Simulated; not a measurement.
All numbers below come from DFT PBE, scalar-relativistic, plane waves, PAW. Cutoff 420 eV, Γ-centred meshes of about 0.25 Å⁻¹ or finer for metals and 0.3 Å⁻¹ for insulators (2π included), Gaussian smearing. No spin polarisation.

All energies are static (0 K, no zero-point motion).

Compare these two cells of Ge₂Sb₂Se, each relaxed at this level.

A.

```
CELL_PARAMETERS angstrom
6.02614 -3.61470 0.00000
6.02614 3.61470 0.00000
0.00000 0.00000 6.92060
ATOMIC_POSITIONS crystal
Ge 0.31071 0.01230 0.21435
Ge 0.98770 0.68929 0.21435
Ge 0.01230 0.31071 0.71435
Ge 0.68929 0.98770 0.71435
Sb 0.93136 0.34593 0.32744
Sb 0.65407 0.06864 0.32744
Sb 0.06864 0.65407 0.82744
Sb 0.34593 0.93136 0.82744
Se 0.30622 0.69378 0.35341
Se 0.69378 0.30622 0.85341
```

B.

```
CELL_PARAMETERS angstrom
-2.09744 6.04540 3.01765
2.09744 -6.04540 3.01765
2.09744 6.04540 -3.01765
ATOMIC_POSITIONS crystal
Ge 0.67672 0.01498 0.66174
Ge 0.35324 0.01498 0.33826
Sb 0.09170 0.23236 0.85934
Sb 0.37302 0.23236 0.14066
Se 0.75532 0.25532 0.50000
```

Question: Which form is favoured at zero pressure, and by what margin per atom?

Answer: A is lower, by 6 meV/atom. A has space group Cmc2_1 (No. 36), 30.1 Å³/atom and no gap on its mesh; B has space group Imm2 (No. 44), 30.6 Å³/atom and no gap. Counting Ge or Sb atoms around Se (for each partner element, those within 1.25 times its shortest distance or 1.15 times the sum of covalent radii, where it is the nearest in units of that sum or under 1.3), A and B both have Se 2. Both come from trial cells of a structure search.

For metals, differences of a few meV/atom aren't resolved. Spin–orbit coupling, which can matter for Sb, is left out. Cells relaxed within their symmetry can be saddle points.

Timing: of two of the runs behind this (PBE cell relaxation; inputs of 5 to 10 atoms), the shorter took 11 min of wall time and the longer 12 min, on one thread of Intel Xeon Platinum 8259CL (Skylake/Cascade Lake). Launch command: `dft run input.yaml --threads 1 --pin off --max-ram 2560MiB --backend cpu --events-out ev --progress --plain --runs-dir out`. The hosts were shared with other jobs. The program was a development build.
